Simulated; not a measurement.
Here is an unrelaxed guess for PC.

Space group P4/nmm:1 (No. 129). a = 3.519 Å, b = 3.519 Å, c = 5.161 Å, α = 90.00°, β = 90.00°, γ = 90.00°
```
atom  site  symmetry       x       y       z
   P    2a      -4m2  0.5000  0.5000  0.0000
   C    2c       4mm  0.5000  0.0000  0.2321
```

Computed with DFT PBE, scalar-relativistic, plane waves, PAW. Settings: cutoff 420 eV, Γ-centred mesh 6×6×4 on the computed 4-atom cell, Gaussian smearing of 0.10 eV; no spin polarisation.

The zero of energy is the elements' standard structures at the same level; no fitted shifts are applied. The references include black phosphorus.

Question: What does a single point on this coarse mesh give?

Answer: The pressure is -4.3 GPa (the mean over three directions, positive in compression), the largest force is 2.76 eV/Å, and the energy is +2.03 eV/atom against the elements. The shortest distance is 2.13 Å.

Question: Is it a good guess?

Answer: A rough one: relaxing gains about 0.79 eV/atom (the start's value is from the coarse mesh, so the gain is rough) in 37 ionic steps and ends at +1.24 eV/atom on the finer mesh. The symmetry goes from P4/nmm (No. 129) to P4/mmm (No. 123), and the primitive cell from 4 to 2 atoms. The volume per atom shrinks by 31.3 %, from 16.0 to 11.0 Å³. The shortest distance goes from 2.13 Å (P–C) to 1.89 Å (P–C). Conventional cell: a = 2.669 Å, c = 3.079 Å. Around P lie 4 C at 1.89 Å; C is surrounded by 4 P at 1.89 Å.

The last run used a 20×20×18 mesh (in the run's order of axes) for its 2-atom cell and Gaussian smearing of 0.10 eV. Weakly bound directions are ill-defined at this level, which has no dispersion term. An odd number of electrons in the primitive cell allows no gap without spin; a larger cell or a magnetic state could open one. The reference forms of C and P are held partly by dispersion forces, which this level lacks. The relaxation can't lower the symmetry of the start, and the grade says only how near the guess is to its own end. Symmetry constrained the relaxation, so the result can be a saddle point. Another cell of PC relaxed alike, in Fm-3m, lies 21 meV/atom lower, so this cell isn't the stable form at this level.

Wall times with 2 to 4 atoms in the input, where recorded: PBE single point (3 runs), 1.6 to 6.2 s each; PBE cell relaxation (5 runs), 3.8 to 84 s each. They ran on one thread of Arm Neoverse V2. Launch command: `dft run input.yaml --threads 1 --pin off --max-ram 2560MiB --backend cpu --events-out ev --progress --plain --runs-dir out`. This isn't a like-for-like benchmark. The hosts were shared, so the times are rough. The program was a development build.
